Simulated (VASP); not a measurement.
# SrZrO3 (Pm-3m) in VASP: further runs

One crystal, SrZrO3, is run at these levels: LDA; tasks: single point, relaxation of cell and atoms.

All numbers are computed with VASP 6.6.1; they aren't measurements. Logs are shortened: lines on timing, memory, paths and dates and some standing lists are left out, and cuts for length are marked.

## Step 1: Starting point

It takes space group Pm-3m (No. 221, cubic). Conventional cell: a = 4.096 Å, b = 4.096 Å, c = 4.096 Å, α = 90.00°, β = 90.00°, γ = 90.00°. Around Sr (site symmetry m-3m) lie 12 O at 2.90 Å. Zr (site symmetry m-3m) has 6 O at 2.05 Å as nearest neighbours. O (site symmetry 4/mmm) is surrounded by 2 Zr at 2.05 Å.

Measurements of this composition are mostly on another form, of space group No. 62.

## Step 2: Single point, LDA

Contents of INCAR:

```
SYSTEM = SrZrO3
PREC = Accurate
ENCUT = 520
EDIFF = 1E-6
ISMEAR = 0
SIGMA = 0.02
LREAL = .FALSE.
LASPH = .TRUE.
NELM = 100
ALGO = Normal
ISIF = 2
LWAVE = .FALSE.
LCHARG = .FALSE.
NBANDS = 28
```

Contents of KPOINTS:

```
regular mesh
0
G
  6 6 6
  0 0 0
```

Contents of POSCAR:

```
SrZrO3
1.0
    4.0956347586      0.0000000000      0.0000000000
    0.0000000000      4.0956347586      0.0000000000
    0.0000000000      0.0000000000      4.0956347586
Sr Zr O
1 1 3
Direct
    0.0000000000      0.0000000000      0.0000000000
    0.5000000000      0.5000000000      0.5000000000
    0.5000000000      0.5000000000      0.0000000000
    0.5000000000      0.0000000000      0.5000000000
    0.0000000000      0.5000000000      0.5000000000
```

Potentials or basis: VASP PAW LDA potentials, release 64 (Sr_sv, Zr_sv, O).

Launch:

```
> cat potpaw_LDA.64/Sr_sv/POTCAR potpaw_LDA.64/Zr_sv/POTCAR potpaw_LDA.64/O/POTCAR > POTCAR
> mpirun -np 1 vasp_std > vasp.out
```

OUTCAR:

```text
SYSTEM = SrZrO3
   PREC = Accurate
   ENCUT = 520
   EDIFF = 1E-6
   ISMEAR = 0
   LREAL = .FALSE.
   LASPH = .TRUE.
   NELM = 100
   ISIF = 2

 ion  position               nearest neighbor table
   1  0.000  0.000  0.000-   3 2.90   4 2.90   5 2.90   4 2.90   5 2.90   3 2.90   5 2.90   5 2.90
                             3 2.90   4 2.90   4 2.90   3 2.90   2 3.55   2 3.55   2 3.55   2 3.55
   2  0.500  0.500  0.500-   3 2.05   4 2.05   5 2.05   3 2.05   4 2.05   5 2.05   1 3.55   1 3.55
                             1 3.55   1 3.55   1 3.55   1 3.55   1 3.55   1 3.55
   3  0.500  0.500  0.000-   2 2.05   2 2.05   1 2.90   1 2.90   1 2.90   1 2.90
   4  0.500  0.000  0.500-   2 2.05   2 2.05   1 2.90   1 2.90   1 2.90   1 2.90
   5  0.000  0.500  0.500-   2 2.05   2 2.05   1 2.90   1 2.90   1 2.90   1 2.90

  LATTYP: Found a simple cubic cell.
 ALAT       =     4.0956347586

  Lattice vectors:

 A1 = (   4.0956347586,   0.0000000000,   0.0000000000)
 A2 = (   0.0000000000,   4.0956347586,   0.0000000000)
 A3 = (   0.0000000000,   0.0000000000,   4.0956347586)

Analysis of symmetry for initial positions (statically):
=====================================================================
 Subroutine PRICEL returns:
 Original cell was already a primitive cell.

 Routine SETGRP: Setting up the symmetry group for a
 simple cubic supercell.

 Subroutine GETGRP returns: Found 48 space group operations
 (whereof 48 operations were pure point group operations)
 out of a pool of 48 trial point group operations.

The static configuration has the point symmetry O_h .

Analysis of symmetry for dynamics (positions and initial velocities):
=====================================================================
 Subroutine PRICEL returns:
 Original cell was already a primitive cell.

 Routine SETGRP: Setting up the symmetry group for a
 simple cubic supercell.

 Subroutine GETGRP returns: Found 48 space group operations
 (whereof 48 operations were pure point group operations)
 out of a pool of 48 trial point group operations.

The dynamic configuration has the point symmetry O_h .

 Subroutine INISYM returns: Found 48 space group operations
 (whereof 48 operations are pure point group operations),
 and found     1 'primitive' translations

----------------------------------------------------------------------------------------

                                     Primitive cell

  volume of cell :      68.7011

  direct lattice vectors                    reciprocal lattice vectors
     4.095634759  0.000000000  0.000000000     0.244162397  0.000000000  0.000000000
     0.000000000  4.095634759  0.000000000     0.000000000  0.244162397  0.000000000
     0.000000000  0.000000000  4.095634759     0.000000000  0.000000000  0.244162397

  length of vectors
     4.095634759  4.095634759  4.095634759     0.244162397  0.244162397  0.244162397

  position of ions in fractional coordinates (direct lattice)
     0.000000000  0.000000000  0.000000000
     0.500000000  0.500000000  0.500000000
     0.500000000  0.500000000  0.000000000
     0.500000000  0.000000000  0.500000000
     0.000000000  0.500000000  0.500000000

  ion indices of the primitive-cell ions
   primitive index   ion index
                 1           1
                 2           2
                 3           3
                 4           4
                 5           5

----------------------------------------------------------------------------------------

 KPOINTS: regular mesh

Automatic generation of k-mesh.
 Grid dimensions read from file:
 generate k-points for:    6    6    6

 Generating k-lattice:

  Cartesian coordinates                     Fractional coordinates (reciprocal lattice)
     0.040693733  0.000000000  0.000000000     0.166666667  0.000000000  0.000000000
     0.000000000  0.040693733  0.000000000     0.000000000  0.166666667  0.000000000
     0.000000000  0.000000000  0.040693733     0.000000000  0.000000000  0.166666667

  Length of vectors
     0.040693733  0.040693733  0.040693733

  Shift w.r.t. Gamma in fractional coordinates (k-lattice)
     0.000000000  0.000000000  0.000000000

 Subroutine IBZKPT returns following result:
 ===========================================

 Found     20 irreducible k-points:

 Following reciprocal coordinates:
            Coordinates               Weight
  0.000000  0.000000  0.000000      1.000000
  0.166667  0.000000  0.000000      6.000000
  0.333333  0.000000  0.000000      6.000000
  0.500000  0.000000  0.000000      3.000000
  0.166667  0.166667  0.000000     12.000000
  0.333333  0.166667  0.000000     24.000000
[... 12 lines left out ...]
  0.500000  0.500000  0.333333      6.000000
  0.500000  0.500000  0.500000      1.000000
   k-points           NKPTS =     20   k-points in BZ     NKDIM =     20   number of bands    NBANDS=     28
   number of dos      NEDOS =    301   number of ions     NIONS =      5
   total plane-waves  NPLWV =  27000
   dimension x,y,z NGX =    30 NGY =   30 NGZ =   30
   dimension x,y,z NGXF=    60 NGYF=   60 NGZF=   60
   ions per type =               1   1   3
   NGX,Y,Z   is equivalent  to a cutoff of  12.18, 12.18, 12.18 a.u.
   NGXF,Y,Z  is equivalent  to a cutoff of  24.35, 24.35, 24.35 a.u.
 SYSTEM =  SrZrO3
   PREC   = accura    normal or accurate (medium, high low for compatibility)
   ISTART =      0    job   : 0-new  1-cont  2-samecut
   ICHARG =      2    charge: 1-file 2-atom 10-const
   ISPIN  =      1    spin polarized calculation?
   LNONCOLLINEAR =      F non collinear calculations
   LSORBIT =      F    spin-orbit coupling
   LASPH  =      T    aspherical Exc in radial PAW
   ENCUT  =  520.0 eV  38.22 Ry    6.18 a.u.   7.62  7.62  7.62*2*pi/ulx,y,z
   NELM   =    100;   NELMIN=  2; NELMDL= -5     # of ELM steps
   EDIFF  = 0.1E-05   stopping-criterion for ELM
   LREAL  =      F    real-space projection
   EDIFFG = 0.1E-04   stopping-criterion for IOM
   NSW    =      0    number of steps for IOM
   IBRION =     -1    ionic relax: 0-MD 1-quasi-New 2-CG
   NFREE  =      0    steps in history (QN), initial steepest desc. (CG)
   ISIF   =      2    stress and relaxation
   ISYM   =      2    0-nonsym 1-usesym 2-fastsym
   POTIM  = 0.5000    time-step for ionic-motion
   TEBEG  =    0.0;   TEEND  =   0.0 temperature during run
   PSTRESS=    0.0 pullay stress
   NELECT =      40.0000    total number of electrons
   NUPDOWN=      -1.0000    fix difference up-down
   EMIN   =  10.00;   EMAX   =-10.00  energy-range for DOS
   EFERMI =   0.00;   METHOD = LEGACY
   ISMEAR =     0;   SIGMA  =   0.02  broadening in eV -4-tet -1-fermi 0-gaus
   EFERMI_NEDOS =   21; number of points for ismear=-14 and -15
   IALGO  =     38    algorithm
   IMIX   =      4    mixing-type and parameters
     AMIX     =   0.40;   BMIX     =  1.00
     AMIX_MAG =   1.60;   BMIX_MAG =  1.00
  volume/ion in A,a.u.               =      13.74        92.72
  Fermi-wavevector in a.u.,A,eV,Ry     =   1.367016  2.583286 25.425654  1.868733
  Thomas-Fermi vector in A             =   2.493106
   LORBIT       =      0    0 simple, 1 ext, 2 COOP (PROOUT), +10 PAW based schemes
   GGA     = CA    functional components
   LHFCALC =     F    Hartree Fock is set to
   AEXX    =    0.0000 exact exchange contribution
   IVDW    =     0    specifies the selected vdW correction
   LEPSILON=     F    determine dielectric tensor
   LRPA    =     F    only Hartree local field effects (RPA)
 non-spin polarized calculation
 Gauss-broadening in eV      SIGMA  =   0.02
  energy-cutoff  :      520.00
  volume of cell :       68.70
 maximum number of plane-waves:      1865
   NGX = 15   NGY = 15   NGZ = 15

 number of electron      39.9999980 magnetization

 Free energy of the ion-electron system (eV)
  ---------------------------------------------------
  ext. energy  EPLUGINS =         0.00000000
  ---------------------------------------------------
  free energy    TOTEN  =       -45.19677624 eV

  energy without entropy =      -45.19677624  energy(sigma->0) =      -45.19677624

 E-fermi :   3.9202     XC(G=0): -11.2714

 val. band max:        3.7440191107   @ k =   0.5000   0.5000   0.5000
 cond. band min:       7.0376614451   @ k =   0.0000   0.0000   0.0000
 fundamental gap:      3.2936423344
 Fermi energy:         3.9202198479

 k-point     1 :       0.0000    0.0000    0.0000
  band No.  band energies     occupation
      1     -42.5498      2.00000
      2     -29.2989      2.00000
      3     -20.9854      2.00000
      4     -20.9854      2.00000
      5     -20.9854      2.00000
      6     -12.6290      2.00000
[... 20 lines left out ...]
     27      11.9553      0.00000
     28      11.9554      0.00000

 k-point     2 :       0.1667    0.0000    0.0000
  band No.  band energies     occupation
      1     -42.5486      2.00000
      2     -29.2965      2.00000
      3     -21.0737      2.00000
      4     -20.9827      2.00000
      5     -20.9827      2.00000
      6     -12.7123      2.00000
[... 20 lines left out ...]
     27      11.7883      0.00000
     28      11.9598      0.00000

 k-point     3 :       0.3333    0.0000    0.0000
  band No.  band energies     occupation
      1     -42.5460      2.00000
      2     -29.2916      2.00000
      3     -21.2404      2.00000
      4     -20.9774      2.00000
      5     -20.9774      2.00000
      6     -12.9416      2.00000
[... 20 lines left out ...]
     27      11.2099      0.00000
     28      11.9650      0.00000

 k-point     4 :       0.5000    0.0000    0.0000
  band No.  band energies     occupation
      1     -42.5447      2.00000
      2     -29.2892      2.00000
      3     -21.3193      2.00000
      4     -20.9748      2.00000
      5     -20.9748      2.00000
      6     -13.0438      2.00000
[... 454 lines left out ...]
     27      11.8966      0.00000
     28      12.3463      0.00000

 k-point    19 :       0.5000    0.5000    0.3333
  band No.  band energies     occupation
      1     -42.5358      2.00000
      2     -29.2701      2.00000
      3     -21.3073      2.00000
      4     -21.3073      2.00000
      5     -21.2236      2.00000
      6     -11.6651      2.00000
[... 20 lines left out ...]
     27      12.0350      0.00000
     28      12.4884      0.00000

 k-point    20 :       0.5000    0.5000    0.5000
  band No.  band energies     occupation
      1     -42.5346      2.00000
      2     -29.2676      2.00000
      3     -21.3035      2.00000
      4     -21.3035      2.00000
      5     -21.3035      2.00000
      6     -11.5391      2.00000
[... 20 lines left out ...]
     27      12.0103      0.00000
     28      12.4587      0.00000

------------------------ aborting loop because EDIFF is reached ----------------------------------------

  FORCE on cell =-STRESS in cart. coord.  units (eV):
  Direction    XX          YY          ZZ          XY          YZ          ZX
  --------------------------------------------------------------------------------------
  -------------------------------------------------------------------------------------
  Total        0.3108304      0.3108304      0.3108304     -0.0000000      0.0000000     -0.0000000
  in kB        7.2488724      7.2488724      7.2488724     -0.0000000      0.0000000     -0.0000000
  external PRESSURE =       7.2488724 kB  Pullay stress =       0.0000000 kB

 VOLUME and BASIS-vectors are now :
 -----------------------------------------------------------------------------
  energy-cutoff  :      520.00
  volume of cell :       68.70
      direct lattice vectors                 reciprocal lattice vectors
     4.095634759  0.000000000  0.000000000     0.244162397  0.000000000  0.000000000
     0.000000000  4.095634759  0.000000000     0.000000000  0.244162397  0.000000000
     0.000000000  0.000000000  4.095634759     0.000000000  0.000000000  0.244162397

 POSITION                                       TOTAL-FORCE (eV/Angst)
 -----------------------------------------------------------------------------------
      0.00000      0.00000      0.00000         0.000000      0.000000      0.000000
      2.04782      2.04782      2.04782         0.000000      0.000000      0.000000
      2.04782      2.04782      0.00000         0.000000      0.000000      0.000000
      2.04782      0.00000      2.04782         0.000000      0.000000      0.000000
      0.00000      2.04782      2.04782         0.000000      0.000000      0.000000
 -----------------------------------------------------------------------------------
    total drift:                                0.000000      0.000000     -0.000000

  FREE ENERGIE OF THE ION-ELECTRON SYSTEM (eV)
  ---------------------------------------------------
  free  energy   TOTEN  =       -45.1967762384 eV

  energy  without entropy=      -45.1967762384  energy(sigma->0) =      -45.19677624
```

Wall time 18 s (1 thread of AMD EPYC 9R45 (Zen 5), shared host); peak memory 0.14 GiB.

What came out:

| Item | Value |
| --- | --- |
| Free energy | -45.1968 eV |
| Pressure | 0.7 GPa |
| Band gap on the k mesh | 3.29 eV, indirect (least direct gap 3.53 eV) |

Levels at points of the mesh, in eV from the valence-band top:
| k point | band 16 | band 17 | band 18 | band 19 | band 20 | band 21 | band 22 | band 23 | band 24 | band 25 |
| --- | --- | --- | --- | --- | --- | --- | --- | --- | --- | --- |
| (0.00, 0.00, 0.00) | -1.07 | -1.07 | -0.23 | -0.23 | -0.23 | 3.29 | 3.29 | 3.29 | 4.63 | 4.86 |
| (0.50, 0.00, 0.00) | -1.93 | -1.93 | -1.78 | -0.36 | -0.36 | 3.78 | 6.07 | 6.07 | 6.41 | 6.55 |
| (0.50, 0.50, 0.00) | -2.58 | -1.48 | -1.48 | -0.63 | -0.08 | 6.06 | 6.06 | 6.71 | 6.72 | 7.93 |
| (0.50, 0.50, 0.50) | -3.60 | -3.54 | 0.00 | 0.00 | 0.00 | 6.14 | 6.14 | 6.14 | 7.56 | 7.56 |

A k mesh can miss the band edges.

## Step 3: Relaxation of cell and atoms, LDA

Contents of INCAR:

```
PREC = Accurate
ENCUT = 600
EDIFF = 1E-7
ISMEAR = 0
SIGMA = 0.02
LREAL = False
LASPH = True
NELM = 100
ALGO = Fast
ISIF = 3
LWAVE = False
LCHARG = False
IBRION = 2
NSW = 100
EDIFFG = -0.002
```

Contents of KPOINTS:

```
regular mesh
0
Gamma
  6 6 6
```

Edit POSCAR of step 2 so:

```diff
@@ -2,5 +2,5 @@
 1.0
-    4.0956347586      0.0000000000      0.0000000000
-    0.0000000000      4.0956347586      0.0000000000
-    0.0000000000      0.0000000000      4.0956347586
+    4.0940000000      0.0000000000      0.0000000000
+    0.0000000000      4.0940000000      0.0000000000
+    0.0000000000      0.0000000000      4.0940000000
 Sr Zr O
```

Potentials or basis: VASP PAW LDA potentials, release 64 (Sr_sv, Zr_sv, O).

Launch:

```
> cat potpaw_LDA.64/Sr_sv/POTCAR potpaw_LDA.64/Zr_sv/POTCAR potpaw_LDA.64/O/POTCAR > POTCAR
> mpirun -np 1 vasp_std > vasp.out
```

Run time: 3.3 min. Hardware: 1 thread of AMD EPYC 9R45 (Zen 5), shared host; peak memory 0.19 GiB.

Results (log left out):

```yaml
Free_energy: -45.2045 eV
Relaxed_volume: 13.78 Å³/atom
Relaxed_cell: a = 4.100 Å, b = 4.100 Å, c = 4.100 Å, α = 90.00°, β = 90.00°, γ = 90.00°
Space_group_after_relaxing_to_0.05_Å: Pm-3m (No. 221)
Energy_gained_by_relaxing: 0.1 meV/atom
Ionic_steps: 3
Pressure_after_relaxing: 0.0 GPa
Band_gap_on_the_k_mesh: 3.29 eV, indirect (least direct gap 3.53 eV)
```

The path:
```
step  energy change (eV)  largest force (eV/Å)  pressure (GPa)  volume (Å³)
   1              0.0000                0.0000            0.74        68.62
   2              0.0003                0.0000           -0.87        69.25
   3             -0.0007                0.0000            0.00        68.91
```

Final structure:
```
Sr Zr O
1.0
     4.09976    0.00000    0.00000
     0.00000    4.09976    0.00000
     0.00000    0.00000    4.09976
Sr Zr O
1 1 3
Direct
  0.00000 0.00000 0.00000
  0.50000 0.50000 0.50000
  0.50000 0.50000 0.00000
  0.50000 0.00000 0.50000
  0.00000 0.50000 0.50000
```

Levels at points of the mesh, in eV from the valence-band top:
| k point | band 16 | band 17 | band 18 | band 19 | band 20 | band 21 | band 22 | band 23 | band 24 |
| --- | --- | --- | --- | --- | --- | --- | --- | --- | --- |
| (0.00, 0.00, 0.00) | -1.07 | -1.07 | -0.24 | -0.24 | -0.24 | 3.29 | 3.29 | 3.29 | 4.62 |
| (0.50, 0.00, 0.00) | -1.92 | -1.92 | -1.77 | -0.37 | -0.37 | 3.78 | 6.05 | 6.05 | 6.40 |
| (0.50, 0.50, 0.00) | -2.57 | -1.47 | -1.47 | -0.64 | -0.08 | 6.04 | 6.04 | 6.71 | 6.74 |
| (0.50, 0.50, 0.50) | -3.59 | -3.54 | 0.00 | 0.00 | 0.00 | 6.13 | 6.13 | 6.13 | 7.54 |

A k mesh can miss the band edges. A hybrid or GW would open this gap; LDA tends to underestimate it.

## Step 4: Single point, LDA

Contents of INCAR:

```
PREC = Accurate
ENCUT = 520
EDIFF = 1E-7
ISMEAR = 0
SIGMA = 0.1
LREAL = F
LASPH = T
NELM = 100
ALGO = Normal
ISIF = 2
LWAVE = F
LCHARG = T
GGA = CA
LELF = T
LVHAR = T
NBANDS = 28
```

Contents of KPOINTS:

```
Automatic mesh
0
Gamma
  4 4 4
```

POSCAR is that of step 3.

Launch:

```
> cat potpaw_LDA.64/Sr_sv/POTCAR potpaw_LDA.64/Zr_sv/POTCAR potpaw_LDA.64/O/POTCAR > POTCAR
> mpirun -np 1 vasp_std > vasp.out
```

It took 11 s on 1 thread of AMD EPYC 9R45 (Zen 5), shared host; peak memory 0.12 GiB.

The run converged. Its results:

```yaml
Free_energy: -45.1856 eV
Pressure: 1.0 GPa
Band_gap_on_the_k_mesh: 3.29 eV, indirect (least direct gap 3.52 eV)
```

Levels at points of the mesh, in eV from the valence-band top:
| k point | band 17 | band 18 | band 19 | band 20 | band 21 | band 22 | band 23 | band 24 |
| --- | --- | --- | --- | --- | --- | --- | --- | --- |
| (0.00, 0.00, 0.00) | -1.07 | -0.23 | -0.23 | -0.23 | 3.29 | 3.29 | 3.29 | 4.64 |
| (0.50, 0.00, 0.00) | -1.93 | -1.78 | -0.36 | -0.36 | 3.78 | 6.07 | 6.07 | 6.41 |
| (0.50, 0.50, 0.00) | -1.48 | -1.48 | -0.63 | -0.08 | 6.06 | 6.06 | 6.71 | 6.73 |
| (0.50, 0.50, 0.50) | -3.54 | 0.00 | 0.00 | 0.00 | 6.14 | 6.14 | 6.14 | 7.57 |

A k mesh can miss the band edges. As with any semilocal functional, this LDA gap is likely too small.

## Step 5: The runs side by side

| task | cell | k mesh | cutoff (eV) | smearing | gap on the mesh (eV) | pressure (GPa) |
| --- | --- | --- | --- | --- | --- | --- |
| single point | Pm-3m, 13.74 Å³/atom | 6 × 6 × 6 | 520 | gaussian 0.02 eV | 3.29 | 0.7 |
| relaxation of cell and atoms | relaxed | 6 × 6 × 6 | 600 | gaussian 0.02 eV | 3.29 | 0.0 |
| single point | Pm-3m, 13.72 Å³/atom | 4 × 4 × 4 | 520 | gaussian 0.1 eV | 3.29 | 1.0 |

Alike in all rows: level LDA; potentials or basis VASP PAW LDA potentials, release 64 (Sr_sv, Zr_sv, O); no spin polarisation.

Total energies depend on the potentials used, so only differences within one code and one set of settings carry meaning.
